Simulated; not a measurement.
# Ni in Cu(100), 2x2: scattering by a point defect

Wanted: the reflection from a plane of defects, Ni in Cu(100), 2x2, and the resistivity it implies.

Method: plane-wave DFT, PBE, PAW files, collinear spin; ballistic transport by layer matching (Landauer), zero bias; PAW set soft_1, in the first sound run; inputs show where later runs differ.

## (1) The structure

The cell holds 56 atoms: 55 Cu and 1 Ni. Its edges and angles: a = 5.112 Å, b = 5.112 Å, c = 25.305 Å, α = 90.0°, β = 90.0°, γ = 90.0°. It derives from Cu. Regions: lead, 32 atoms (32 Cu); scattering region, 24 atoms (23 Cu and 1 Ni). The structure is stacked along c, and the current runs across the ab planes.

## (2) Transmission at ideal sites

The defect sits in one plane of the supercell, all atoms on ideal sites; the layers about the cell's end are the lead. The mesh across the current, 10×10, is finer than the density's, because channels open and close sharply across the zone. Energies from -0.1 to 0.1 eV in steps of 0.05 eV are too few for the program's thermal sum, so it prints no conductance; for a metal the transmission near the Fermi level serves, at a fraction of the cost.

The input, input.yaml:

```yaml
crystal:
  lattice:
    - [5.1123254594, 0.0, 0.0]
    - [0.0, 5.1123254594, 0.0]
    - [0.0, 0.0, 25.30472]
  atoms:
    - { symbol: Cu, position: [0.0, 0.0, 0.0357142857] }
    - { symbol: Cu, position: [0.0, 0.5, 0.0357142857] }
    - { symbol: Cu, position: [0.5, 0.0, 0.0357142857] }
    - { symbol: Cu, position: [0.5, 0.5, 0.0357142857] }
    - { symbol: Cu, position: [0.25, 0.25, 0.1071428571] }
    - { symbol: Cu, position: [0.25, 0.75, 0.1071428571] }
    - { symbol: Cu, position: [0.75, 0.25, 0.1071428571] }
    - { symbol: Cu, position: [0.75, 0.75, 0.1071428571] }
    - { symbol: Cu, position: [0.0, 0.0, 0.1785714286] }
    - { symbol: Cu, position: [0.0, 0.5, 0.1785714286] }
    - { symbol: Cu, position: [0.5, 0.0, 0.1785714286] }
    - { symbol: Cu, position: [0.5, 0.5, 0.1785714286] }
    - { symbol: Cu, position: [0.25, 0.25, 0.25] }
    - { symbol: Cu, position: [0.25, 0.75, 0.25] }
    - { symbol: Cu, position: [0.75, 0.25, 0.25] }
    - { symbol: Cu, position: [0.75, 0.75, 0.25] }
    - { symbol: Cu, position: [0.0, 0.0, 0.3214285714] }
    - { symbol: Cu, position: [0.0, 0.5, 0.3214285714] }
    - { symbol: Cu, position: [0.5, 0.0, 0.3214285714] }
    - { symbol: Cu, position: [0.5, 0.5, 0.3214285714] }
    - { symbol: Cu, position: [0.25, 0.25, 0.3928571429] }
    - { symbol: Cu, position: [0.25, 0.75, 0.3928571429] }
    - { symbol: Cu, position: [0.75, 0.25, 0.3928571429] }
    - { symbol: Cu, position: [0.75, 0.75, 0.3928571429] }
    - { symbol: Cu, position: [0.0, 0.0, 0.4642857143] }
    - { symbol: Cu, position: [0.0, 0.5, 0.4642857143] }
    - { symbol: Cu, position: [0.5, 0.0, 0.4642857143] }
    - { symbol: Cu, position: [0.5, 0.5, 0.4642857143] }
    - { symbol: Ni, position: [0.25, 0.25, 0.5357142857], spin: 1.0 }
    - { symbol: Cu, position: [0.25, 0.75, 0.5357142857] }
    - { symbol: Cu, position: [0.75, 0.25, 0.5357142857] }
    - { symbol: Cu, position: [0.75, 0.75, 0.5357142857] }
    - { symbol: Cu, position: [0.0, 0.0, 0.6071428571] }
    - { symbol: Cu, position: [0.0, 0.5, 0.6071428571] }
    - { symbol: Cu, position: [0.5, 0.0, 0.6071428571] }
    - { symbol: Cu, position: [0.5, 0.5, 0.6071428571] }
    - { symbol: Cu, position: [0.25, 0.25, 0.6785714286] }
    - { symbol: Cu, position: [0.25, 0.75, 0.6785714286] }
    - { symbol: Cu, position: [0.75, 0.25, 0.6785714286] }
    - { symbol: Cu, position: [0.75, 0.75, 0.6785714286] }
    - { symbol: Cu, position: [0.0, 0.0, 0.75] }
    - { symbol: Cu, position: [0.0, 0.5, 0.75] }
    - { symbol: Cu, position: [0.5, 0.0, 0.75] }
    - { symbol: Cu, position: [0.5, 0.5, 0.75] }
    - { symbol: Cu, position: [0.25, 0.25, 0.8214285714] }
    - { symbol: Cu, position: [0.25, 0.75, 0.8214285714] }
    - { symbol: Cu, position: [0.75, 0.25, 0.8214285714] }
    - { symbol: Cu, position: [0.75, 0.75, 0.8214285714] }
    - { symbol: Cu, position: [0.0, 0.0, 0.8928571429] }
    - { symbol: Cu, position: [0.0, 0.5, 0.8928571429] }
    - { symbol: Cu, position: [0.5, 0.0, 0.8928571429] }
    - { symbol: Cu, position: [0.5, 0.5, 0.8928571429] }
    - { symbol: Cu, position: [0.25, 0.25, 0.9642857143] }
    - { symbol: Cu, position: [0.25, 0.75, 0.9642857143] }
    - { symbol: Cu, position: [0.75, 0.25, 0.9642857143] }
    - { symbol: Cu, position: [0.75, 0.75, 0.9642857143] }
magnetization:
  spin_polarized: true
kpoints:
  mp_grid: { grid: [4, 4, 1] }
hamiltonian:
  xc: pbe
  pseudopotentials: { kind: paw, paw: { folder: soft_1 } }
scf:
  occupations: { method: fermi_dirac, width: 0.1 }
output:
  transmission: { leads: [[0, 4]], kmesh: [10, 10], e_range: [-0.1, 0.1], de: 0.05 }
  write_potential: true
  write_density: true
  volumetric_format: npy
  elf: true
```

Launch:

```
> dft run input.yaml --threads 8 --pin off --max-ram 15360MiB --backend cpu --events-out ev --progress --plain --runs-dir out
```

Numbers of over 12 decimals in the logs are rounded to 6 here.

Log:

```text
Engine: dft, aarch64-unknown-linux-gnu
Pseudopotentials: kind: paw
Pseudopotential: Cu, paw, valence charge 19, recommended cutoff 420 eV (normal), soft_1/Cu.paw
Pseudopotential: Ni, paw, valence charge 18, recommended cutoff 420 eV (normal), soft_1/Ni.paw
Functional definition: PBE
  parameter kappa = 0.804
  parameter beta = 0.066725
  exchange = pbe_x(kappa = kappa, mu = beta*pi^2/3)
  correlation = pbe_c(beta = beta)
Crystal: 56 atoms, lattice volume = 661.361 Å³
Basis set: ecut = 420 eV, 12885 PW (Γ)
Bands: 639, of which v1, the nominal top of the filled ones, is band 532 counted from 1 (531 counted from 0)
Symmetry: 16 space group operations
Space group: P4/mmm (ITA 123), of the structure as read, at distance tolerance 8.7e-5 Å
Magnetic group: BNS 123.339 (UNI 999), of the structure as read, at distance tolerance 8.7e-5 Å
k-points: 6 of 16
Non-local potential: Cu, projectors of the file, l = 0: 3, l = 1: 2, l = 2: 3, l = 3: 1
Non-local potential: Ni, projectors of the file, l = 0: 3, l = 1: 2, l = 2: 3, l = 3: 1
PAW form: soft (Blöchl's): semilocal exchange-correlation on the pseudo side does not see the compensation charge
PAW one-centre angular grid: Cu, 590 points (default); XC on 64 Gauss nodes
PAW one-centre angular grid: Ni, 590 points (default); XC on 64 Gauss nodes
Initial density: superposition of atomic densities (chi_scale 0.1, normalization cell)
Starting moments: Σ|m| = 1 μB on 1 of 56 sites
Initial wavefunctions: pseudopotential atomic-orbital guess
Functional: x = pbe(κ = 0.804, μ = 0.219515), c = pbe(β = 0.066725)
SCF iter   1: F=—  HF=-370274.271115 eV  |F-HF|=—  |Δ(HF+E_count)|=         —  Δρ=1.39e-1 (↑1.36e-1 ↓1.39e-1)  dr2=3.12e2  dr2_m=1.63e0  M=0.102 μB ∫|m|=0.159 μB  β_m=0.30  ethr=3.10e-3  ⟨swp⟩=4.7  Hψ=22475  notcnv=0  defer=27
Mixer restart at iter 1: flushing history
preconditioner: auto → Kerker (q_TF=auto, 2.953 Å⁻¹)  [metal: Δε(μ)=0.005 eV  Ē_g=9.114 eV  σ=0.100 eV  W_gap=0.01  n_scr=306 (ndim 8)  ℏωp=35.8 eV  f_vac=0.000  D(μ)=33.58/eV (n_scr^D=348)]
spin=Collinear: Kerker preconditioning applied to the charge; magnetization (m = ρ↑ − ρ↓) channel mixes plain (no charge-response kernel on spin).
SCF iter   2: F=—  HF=-370235.368183 eV  |F-HF|=—  |Δ(HF+E_count)|=    3.89e1  Δρ=3.12e-2 (↑3.12e-2 ↓3.10e-2)  dr2=2.24e1  dr2_m=7.86e-1  M=0.107 μB ∫|m|=0.167 μB  β_m=0.34  ethr=3.10e-3  ⟨swp⟩=2.0  Hψ=15455  notcnv=0  defer=927
SCF iter   3: F=—  HF=-370228.793555 eV  |F-HF|=—  |Δ(HF+E_count)|=    6.57e0  Δρ=3.03e-2 (↑2.74e-2 ↓3.03e-2)  dr2=2.19e1  dr2_m=3.75e-1  M=0.066 μB ∫|m|=0.107 μB  β_m=0.45  ethr=2.10e-3  ⟨swp⟩=2.0  Hψ=9030  notcnv=0  defer=966
SCF iter   4: F=—  HF=-370223.438129 eV  |F-HF|=—  |Δ(HF+E_count)|=    5.36e0  Δρ=9.59e-3 (↑9.59e-3 ↓8.13e-3)  dr2=1.19e0  dr2_m=1.70e-2  M=0.015 μB ∫|m|=0.039 μB  β_m=0.52  ethr=2.06e-3  ⟨swp⟩=2.0  Hψ=8578  notcnv=0  defer=954
SCF iter   5: F=—  HF=-370224.240668 eV  |F-HF|=—  |Δ(HF+E_count)|=   8.03e-1  Δρ=8.82e-3 (↑7.43e-3 ↓8.82e-3)  dr2=2.80e0  dr2_m=1.19e-2  M=0.013 μB ∫|m|=0.030 μB  β_m=0.52  ethr=1.12e-4  ⟨swp⟩=2.2  Hψ=14506  notcnv=0  defer=944
SCF iter   6: F=—  HF=-370224.734762 eV  |F-HF|=—  |Δ(HF+E_count)|=   4.94e-1  Δρ=4.58e-3 (↑4.42e-3 ↓4.58e-3)  dr2=4.21e-1  dr2_m=7.34e-3  M=0.009 μB ∫|m|=0.020 μB  β_m=0.45  ethr=1.12e-4  ⟨swp⟩=2.1  Hψ=14154  notcnv=0  defer=944
SCF iter   7: F=—  HF=-370224.658410 eV  |F-HF|=—  |Δ(HF+E_count)|=   7.64e-2  Δρ=2.82e-3 (↑2.82e-3 ↓1.45e-3)  dr2=7.73e-2  dr2_m=3.74e-3  M=0.006 μB ∫|m|=0.014 μB  β_m=0.58  ethr=3.96e-5  ⟨swp⟩=2.0  Hψ=14464  notcnv=0  defer=944
SCF iter   8: F=—  HF=-370224.682097 eV  |F-HF|=—  |Δ(HF+E_count)|=   2.37e-2  Δρ=1.15e-3 (↑1.15e-3 ↓7.74e-4)  dr2=1.93e-2  dr2_m=3.41e-4  M=0.003 μB ∫|m|=0.008 μB  β_m=0.79  ethr=7.27e-6  ⟨swp⟩=2.0  Hψ=13762  notcnv=0  defer=944
SCF iter   9: F=—  HF=-370224.690899 eV  |F-HF|=—  |Δ(HF+E_count)|=   8.80e-3  Δρ=1.28e-3 (↑1.27e-3 ↓1.28e-3)  dr2=3.38e-2  dr2_m=5.08e-6  M=0.000 μB ∫|m|=0.002 μB  β_m=0.53  ethr=1.81e-6  ⟨swp⟩=2.0  Hψ=13410  notcnv=0  defer=944
[...]
SCF iter  15: F=—  HF=-370224.686945 eV  |F-HF|=—  |Δ(HF+E_count)|=   6.25e-6  Δρ=3.19e-5 (↑3.19e-5 ↓2.14e-5)  dr2=1.40e-5  dr2_m=7.53e-7  M=0.000 μB ∫|m|=0.000 μB  β_m=0.44  ethr=3.75e-9  ⟨swp⟩=2.0  Hψ=13404  notcnv=0  defer=944
SCF iter  16: F=—  HF=-370224.686943 eV  |F-HF|=—  |Δ(HF+E_count)|=   1.72e-6  Δρ=1.44e-5 (↑1.24e-5 ↓1.44e-5)  dr2=5.05e-6  dr2_m=1.10e-8  M=-0.000 μB ∫|m|=0.000 μB  β_m=0.57  ethr=1.32e-9  ⟨swp⟩=2.0  Hψ=13397  notcnv=0  defer=944
SCF iter  17: F=—  HF=-370224.686944 eV  |F-HF|=—  |Δ(HF+E_count)|=   1.03e-6  Δρ=1.35e-5 (↑1.35e-5 ↓1.24e-5)  dr2=3.88e-6  dr2_m=2.25e-9  M=0.000 μB ∫|m|=0.000 μB  β_m=0.62  ethr=4.75e-10  ⟨swp⟩=2.0  Hψ=13314  notcnv=0  defer=944
SCF iter  18: F=—  HF=-370224.686944 eV  |F-HF|=—  |Δ(HF+E_count)|=   4.56e-8  Δρ=9.04e-6 (↑9.04e-6 ↓8.81e-6)  dr2=2.26e-6  dr2_m=4.17e-9  M=0.000 μB ∫|m|=0.000 μB  β_m=0.43  ethr=3.65e-10  ⟨swp⟩=2.0  Hψ=13404  notcnv=0  defer=944
SCF iter  19: F=—  HF=-370224.686944 eV  |F-HF|=—  |Δ(HF+E_count)|=   2.14e-7  Δρ=2.65e-6 (↑2.37e-6 ↓2.65e-6)  dr2=1.31e-7  dr2_m=2.11e-10  M=0.000 μB ∫|m|=0.000 μB  β_m=0.48  ethr=2.13e-10  ⟨swp⟩=2.1  Hψ=10933  notcnv=0  defer=944
SCF iter  20: F=—  HF=-370224.686944 eV  |F-HF|=—  |Δ(HF+E_count)|=   1.46e-9  Δρ=1.72e-6 (↑1.38e-6 ↓1.72e-6)  dr2=4.21e-8  dr2_m=3.23e-10  M=0.000 μB ∫|m|=0.000 μB  β_m=0.72  ethr=1.23e-11  ⟨swp⟩=1.9  Hψ=9561  notcnv=0  defer=944
SCF iter  21: F=—  HF=-370224.686944 eV  |F-HF|=—  |Δ(HF+E_count)|=   1.22e-8  Δρ=1.82e-6 (↑1.82e-6 ↓1.82e-6)  dr2=2.25e-7  dr2_m=2.54e-13  M=0.000 μB ∫|m|=0.000 μB  β_m=0.53  ethr=3.96e-12  ⟨swp⟩=2.0  Hψ=14066  notcnv=0  defer=944  recentre
SCF iter  22: F=—  HF=-370224.686944 eV  |F-HF|=—  |Δ(HF+E_count)|=   2.85e-9  Δρ=2.00e-6 (↑1.90e-6 ↓2.00e-6)  dr2=1.45e-7  dr2_m=1.62e-11  M=0.000 μB ∫|m|=0.000 μB  β_m=0.42  ethr=3.96e-12  ⟨swp⟩=2.1  Hψ=14039  notcnv=0  defer=944
SCF iter  23: F=—  HF=-370224.686944 eV  |F-HF|=—  |Δ(HF+E_count)|=   2.56e-9  Δρ=1.59e-6 (↑1.49e-6 ↓1.59e-6)  dr2=1.03e-7  dr2_m=1.48e-11  M=0.000 μB ∫|m|=0.000 μB  β_m=0.43  ethr=3.96e-12  ⟨swp⟩=7.8  Hψ=27627  notcnv=0
SCF iter  24: F=-370224.686944 eV  HF=-370224.686944 eV  |F-HF|=4.57e-8  |Δ(HF+E_count)|=   1.51e-9  Δρ=1.09e-6 (↑9.92e-7 ↓1.09e-6)  dr2=4.79e-8  dr2_m=1.43e-11  M=0.000 μB ∫|m|=0.000 μB  ethr=3.96e-12  ⟨swp⟩=2.0  Hψ=8691  notcnv=0
SCF 1 converged in 24 iterations: F = -370224.686944 eV  dr2 = 4.79e-8
  greatest PAW one-centre occupation: 1.001 electrons in one spin orbital (limit 2), on the Ni atom at site 28 (counted from 0), in its partial waves of l = 1
WARN: the starting moments were not kept: the SCF closed with an absolute magnetisation of 4.4e-6 μB, where they sum to 1 μB in size (1 site). That is at most 0.1 of that sum. Measured as dr2_m measures the in/out step, that magnetisation stands 2.7e-11 eV from none, at or under the dr2_threshold of 1.0e-7 eV: it is no larger than a step whose dr2_m would equal this threshold. The system may hold no moment; this SCF  [...]
transmission: 177 of 1680 steps passed
transmission: 345 of 1680 steps passed
[...]
transmission: 1680 of 1680 steps passed
SCF converged after 24 iterations
Magnetization: 0.0000 μB (531.5000 up, 531.5000 down)
Absolute magnetization: 0.0000 μB (∫|ρ↑−ρ↓|, with the PAW one-centre terms)
Spin contamination: 0.0000 ħ² per cell (⟨S²⟩ above its minimum at these occupations)
Per-site moments (μB) at R_I (Å): [(-8.528246761097996e-9, 1.054417), (-8.528246734531536e-9, 1.054417), (-8.528246936136721e-9, 1.054417), (-8.528246823886866e-9, 1.054417), (-2.5904528996075094e-9, 1.054417), (-1.0708257823328118e-8, 1.054417), (-1.0708257087124072e-8, 1.054417), (-5.470606238424923e-9, 1.054417), (-9.661214411977623e-9, 1.054417), (-9.661214428683744e-9, 1.054417), (-9.66121435012827e-9, 1.054417) [...]
Free energy (F): -370224.686944 eV
Harris-Foulkes:  -370224.686944 eV  (|F-HF|=4.57e-8)
Internal energy: -370224.011609 eV  (E = F + TS)
E sigma→0 (E₀):  -370224.349276 eV
Entropy (-TS):   -0.675335 eV (-12.060 meV/atom)
Fermi energy:    16.391617 eV
--- Per-component energies (eV) ---
  E_band       = -20513.162018
  E_kinetic    = 14736.275220
  E_local      = -250623.064495  (includes V_loc(G=0)·N_el)
  E_nonlocal   = 48817.373801
  E_hartree    = 106481.986488
  E_xc         = -3908.338471
  E_vxc        = -5046.612532  (∫ρ·V_xc dr)
  E_paw        = -101473.658011  (= ΣΔE_a)
  E_vpaw       = -41361.162568  (= ΣTr[D̂ρ^β])
  E_aug_tail   = 0.057510  (compensation charges beyond the density's cutoff)
  E_ewald      = -184254.643651
  E_smearing   = -0.675335  (= −TS)
  E_closure    = -0.000000  (closes the sum)
  Σ components = -370224.686944   (vs F -370224.686944, Δ=0.00e0)
--- Band table (eV; the first three rows and the last of 12) ---
  k-point 0 ↑: bands = [... 528 lower, 15.8786, 15.9115, 15.9120, 16.0180, 16.0221, 16.0222, 16.0222, 16.0321, ... 103 higher]
  k-point 1 ↑: bands = [... 528 lower, 16.2370, 16.2938, 16.3495, 16.3663, 16.3837, 16.4893, 16.5305, 16.5756, ... 103 higher]
  k-point 2 ↑: bands = [... 528 lower, 16.8095, 16.8220, 16.8248, 16.8251, 16.8336, 16.8471, 16.8539, 16.8599, ... 103 higher]
  k-point 5 ↓: bands = [... 528 lower, 15.6922, 15.7927, 15.7927, 15.8009, 16.6180, 16.6249, 16.6249, 16.6367, ... 103 higher]
--- Transmission ---
  basis      : 225 plane waves across, 40 finite elements along
  points     : 21, standing for a mesh of 10 x 10
  energies   : 5 from -0.100000 to 0.100000 eV about the Fermi level, 0.050000 eV apart; the leads are filled to 0.000000 eV, and channels, transmission and decay are at 0.000000 eV
  crystal 0  : Cu4, at the sites [0, 4], period 1.8075 Å, over 23.50 Å; its Hamiltonian steps by up to 2.1 meV
    offset         : up to 0.0000 Å between an atom of the period and one for which it stands
    channels       : 3.650000e0 up, 3.650000e0 down
    conductance    : none, the energies end too early or step too widely for 300 K: set another output.transmission.e_range or a lower de, or, where they end at an eighth of basis.ecutwfc, a higher one
  junction   : crystal 0 to crystal 0, 1.11 to 24.61 Å
    transmission   : 3.440953e0 up, 3.440952e0 down
    conductance    : none, the energies end too early or step too widely for 300 K: set another output.transmission.e_range or a lower de, or, where they end at an eighth of basis.ecutwfc, a higher one
```

Wall time 15 min (8 threads of Arm Neoverse N1, shared host); peak memory 9.5 GiB; 1.7 h of CPU time.

Reading the cycles: dr2 is the Hartree energy of the density residual (eV), the measure of convergence; HF is the Harris–Foulkes estimate of the energy, which meets the free energy F at convergence.

This step gave:

```yaml
free_energy: -370224.6869 eV
energy_at_zero_smearing: -370224.3493 eV
fermi_energy: 16.39 eV
cell_area: 26.14 Å²
transmission_spin_up: 3.441
transmission_spin_down: 3.441
open_channels_spin_up: 3.65
open_channels_spin_down: 3.65
step_of_the_lead_s_potential: 2.1 meV
```

Per spin. Table of transmission, zone mean, T up = T down by energy, zero at the Fermi level:

```
energy (eV)  transmission, zone mean, T up = T down
    -0.1000                                    3.36
    -0.0500                                    3.40
     0.0000                                    3.44
     0.0500                                    3.47
     0.1000                                    3.48
```

Per spin. Table of open channels, zone mean, lead up = lead down by energy, zero at the Fermi level:

```
energy (eV)  open channels, zone mean, lead up = lead down
    -0.1000                                           3.57
    -0.0500                                           3.57
     0.0000                                           3.65
     0.0500                                           3.65
     0.1000                                           3.65
```

Transmission over k1 and k2. At 0.0000 eV from the Fermi level, spin up.

Values, 10 rows by 10 columns:
```
3.76 3.78 3.83 3.88 3.87 2.45 3.87 3.88 3.83 3.78
3.81 3.83 3.87 3.91 3.90 2.85 3.90 3.91 3.87 3.83
3.88 3.88 3.91 3.95 2.97 1.98 2.97 3.95 3.91 3.88
3.85 3.87 3.90 2.97 2.98 1.97 2.98 2.97 3.90 3.87
1.97 2.45 2.85 1.98 1.97 0.99 1.97 1.98 2.85 2.45
3.85 3.87 3.90 2.97 2.98 1.97 2.98 2.97 3.90 3.87
3.88 3.88 3.91 3.95 2.97 1.98 2.97 3.95 3.91 3.88
3.81 3.83 3.87 3.91 3.90 2.85 3.90 3.91 3.87 3.83
3.76 3.78 3.83 3.88 3.87 2.45 3.87 3.88 3.83 3.78
3.74 3.76 3.81 3.88 3.85 1.97 3.85 3.88 3.81 3.76
```
Columns: k1 (b1) from -0.5 to 0.4; rows upwards: k2 (b2) from -0.5 to 0.4.

Open channels over k1 and k2. At 0.0000 eV from the Fermi level, spin up.

Values, 10 rows by 10 columns:
```
4.00 4.00 4.00 4.00 4.00 4.00 4.00 4.00 4.00 4.00
4.00 4.00 4.00 4.00 4.00 4.00 4.00 4.00 4.00 4.00
4.00 4.00 4.00 4.00 3.00 2.00 3.00 4.00 4.00 4.00
4.00 4.00 4.00 3.00 3.00 2.00 3.00 3.00 4.00 4.00
2.00 4.00 4.00 2.00 2.00 1.00 2.00 2.00 4.00 4.00
4.00 4.00 4.00 3.00 3.00 2.00 3.00 3.00 4.00 4.00
4.00 4.00 4.00 4.00 3.00 2.00 3.00 4.00 4.00 4.00
4.00 4.00 4.00 4.00 4.00 4.00 4.00 4.00 4.00 4.00
4.00 4.00 4.00 4.00 4.00 4.00 4.00 4.00 4.00 4.00
4.00 4.00 4.00 4.00 4.00 2.00 4.00 4.00 4.00 4.00
```
Columns: k1 (b1) from -0.5 to 0.4; rows upwards: k2 (b2) from -0.5 to 0.4.

Transmission over k1 and k2. At 0.0000 eV from the Fermi level, spin down.

Ten even steps from '_' (0.99) to '@' (3.95):
```
@@@@@@@@@@==@@@@@@@@
@@@@@@@@@@**@@@@@@@@
@@@@@@@@**--**@@@@@@
@@@@@@****--****@@@@
--==**----__----**==
@@@@@@****--****@@@@
@@@@@@@@**--**@@@@@@
@@@@@@@@@@**@@@@@@@@
@@@@@@@@@@==@@@@@@@@
@@@@@@@@@@--@@@@@@@@
```
Columns: k1 (b1) from -0.5 to 0.4; rows upwards: k2 (b2) from -0.5 to 0.4.

Open channels over k1 and k2. At 0.0000 eV from the Fermi level, spin down.

Ten even steps from '0' (1.00) to '9' (4.00):
```
9999999999
9999999999
9999636999
9996636699
3993303399
9996636699
9999636999
9999999999
9999999999
9999939999
```
Columns: k1 (b1) from -0.5 to 0.4; rows upwards: k2 (b2) from -0.5 to 0.4.

ELF of down spins in the ca plane at fractional y = 0.250, with atoms of Cu and Ni within 0.2 Å of it. It is the smooth field of the valence electrons, not physical close to the nuclei.

Ten even steps from '0' (0.15) to '9' (0.88), each cell a mean:
```
01100001100110000110011000011001100001100110
11000000111100000011110000001111000000111100
10002300011000230001100033000110003300011000
10004500011000450001100045000110005500011000
11000000111100000001110000001111000000111100
11100000110110000011011000011101100001111110
01110011100111001110011100111001110011100111
01100001100110000110011000011001100001100110
11000000111100000011110011001111000000111100
10002300011000230001100278200110003300011000
10004500011000450001100399300110005500011000
11000000111100000001110144101111000000111100
11100000111110000011111000011111100001111110
01110011100111001110011100111001110011100111
```
Columns run along c (16.0 Å, from fractional 0.18 to 0.82 of the cell), rows up along a (5.1 Å). Atoms in or near the plane, at fractional coordinates: Cu at (0.25, 0.25), Cu at (0.25, 0.75), Cu at (0.39, 0.25), Cu at (0.39, 0.75), Ni at (0.54, 0.25), Cu at (0.54, 0.75), Cu at (0.68, 0.25), Cu at (0.68, 0.75).

Valence density in the ca plane at fractional y = 0.250, with atoms of Cu and Ni within 0.2 Å of it. It is the smooth field of the valence electrons, not physical close to the nuclei.

Ten steps, logarithmic in the rise over the least value, from '0' (0 e/Å³) to '9' (42 e/Å³), each cell a mean:
```
00000100000000010000000011000000001100000000
00024420000002442000000244200000024420000002
00148951000015895100001588510000158851000014
00159961000015996100001599610000159961000015
00036741000003663100000366410000036631000013
00012210000001221000000122100000012210000001
00000000000000000000000000000000000000000000
00000100000000010000000011000000001100000000
00024420000002442000000244200000024420000002
00148951000015895100001588510000158851000014
00159961000015996100001599610000159961000015
00036741000003663100000366410000036631000013
00012210000001221000000122100000012210000001
00000000000000000000000000000000000000000000
```
Columns run along c (16.0 Å, from fractional 0.18 to 0.82 of the cell), rows up along a (5.1 Å). Atoms in or near the plane, at fractional coordinates: Cu at (0.25, 0.25), Cu at (0.25, 0.75), Cu at (0.39, 0.25), Cu at (0.39, 0.75), Ni at (0.54, 0.25), Cu at (0.54, 0.75), Cu at (0.68, 0.25), Cu at (0.68, 0.75).

(Continued in part 2 of 3.)

[Logs are printed without paths, hosts, clocks, repeated set-up lines and the standing remarks that a program may print on its own settings, such as how far it seeks lower states.]

[Hosts, paths, dates, database ids (printed as entryN), source tags and the programs' standing remarks are cut or masked in the printed files.]
